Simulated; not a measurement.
**Levels of theory for YGa₃N₄ (ordering on wurtzite)**

All numbers come from an electronic-structure code. No magnetic order. The prototype was imposed, so other structures may be more stable.

YGa₃N₄, ordered on the wurtzite lattice (P3m1) with 8 atoms a cell, relaxed with r2SCAN. It is trigonal, P3m1 (No. 156); a = 3.316 Å, c = 10.878 Å in the conventional setting, 12.94 Å³ an atom. Around Ga lie 4 N at 1.96–2.01 Å; around Ga lie 4 N at 1.93–2.00 Å; around Ga lie 4 N at 1.96–2.00 Å; around Y lie 4 N at 2.13–2.32 Å; around N lie 4 Ga at 1.96–2.00 Å; around N lie 1 Ga at 1.93 Å and 3 Y at 2.13 Å; around N lie 3 Ga at 2.01 Å and 1 Y at 2.32 Å.

Gaps on the r2SCAN cell, each the least over its mesh and the special points:
```
  level   k mesh  gap (eV)      kind  edges  least direct gap (eV)       rough cost
    PBE  12×12×2      1.60  indirect  A → Γ                   1.62  30 core-seconds
PBE+SOC  12×12×2      1.60  indirect  A → Γ                   1.61   3 core-minutes
 r2SCAN  12×12×2      1.97  indirect  A → Γ                   1.99  40 core-seconds
  HSE06    6×6×2      2.67  indirect  A → Γ                   2.69   5 core-minutes
   PBE0    6×6×2      3.34  indirect  A → Γ                   3.36   5 core-minutes
```
PBE: smearing of 0.02 eV; the others have fixed occupations.
Wave cutoffs: 420 eV, 500 eV (r2SCAN).
Costs come from shared machines and give only the order; PBE's includes the band path. The runs had 4 threads of Arm Neoverse V2 (shared host).

HSE06 gives an indirect gap of 2.67 eV, from A to Γ; the least direct gap is 2.69 eV at Γ. Spin-orbit coupling changes the PBE gap by 0.00 eV, to 1.60 eV.

r2SCAN covers 34 % of the step from PBE to HSE06, while HSE06 needs about 7 times r2SCAN's rough cost (on a coarser mesh). For gaps to 0.1 eV, spin-orbit coupling (up to 0.01 eV here) can be left out. Direct and least gap lie within 0.04 eV at some levels, so the kind of gap isn't settled.

r2SCAN (ground state on 9×9×2): The clamped-ion dielectric constant comes out as 6.33 along x and y, 5.77 along z. Born charges, averaged over directions: Ga +2.64 to +2.84, Y +3.20, N -3.09 to -2.71 e.

Only the levels marked +SOC include spin-orbit coupling.

The meshes of the hybrids are coarse, so their gaps aren't converged to the digits shown.
